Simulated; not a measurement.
A run of the program is set up as follows.

The input input.yaml:

```yaml
crystal:
  lattice:
    - [0.0, 2.82125339, 2.82125339]
    - [2.82125339, 0.0, 2.82125339]
    - [2.82125339, 2.82125339, 0.0]
  atoms:
    - { symbol: Al, position: [0.5, 0.5, 0.5] }
    - { symbol: P, position: [0.0, 0.0, 0.0] }
hamiltonian:
  xc: rpbe
  pseudopotentials: { kind: paw }
  dispersion: d3bj
kpoints:
  mp_grid: { grid: [8, 8, 8] }
scf:
  occupations: { method: fermi_dirac, width: 0.05 }
output:
  forces: true
  stress: true
  eigenvalues: true
relax:
  f_tol: 0.01
  max_steps: 40
  cell: { stress_tol: 0.05 }
```

Potentials or basis: built-in PAW.

The run is started by

```bash
$ dft run input.yaml --threads 2 --pin off --max-ram 5632MiB --backend cpu --events-out ev --progress --plain --runs-dir out
```

Question: What does it give for the space group after relaxing (to 0.05 Å)?

Answer: Fm-3m (No. 225).

Question: Estimate the band gap on the k mesh.

Answer: None (metal or under the smearing width).

Step by step:
```tsv
step	energy change (eV)	largest force (eV/Å)	volume (Å³)
1	0.0000	0.0000	44.91
2	-1.0174	0.0000	38.66
3	-1.8156	0.0000	33.01
4	-2.1857	0.0000	27.95
5	-2.1885	0.0000	27.52
6	-2.1885	0.0000	27.54
7	-2.1876	0.0000	27.54
```

Caveat: the volume moved by over 15 %; the plane-wave basis is chosen anew once the cell has moved, so the energies of steps on either side of that aren't comparable; pairwise dispersion overbinds metals, which lowers pressure and volume; the PAW data sets come from PBE, with cores solved anew for the run's functional, which leaves a small shift of forces and pressure.

Time and hardware: the RPBE+D3(BJ) cell relaxation behind this (2 atoms in its input) needed 3.6 s (wall time) on 2 threads of Arm Neoverse V2, with a peak memory of 0.28 GiB. The host was shared with other jobs. The program was a development build.
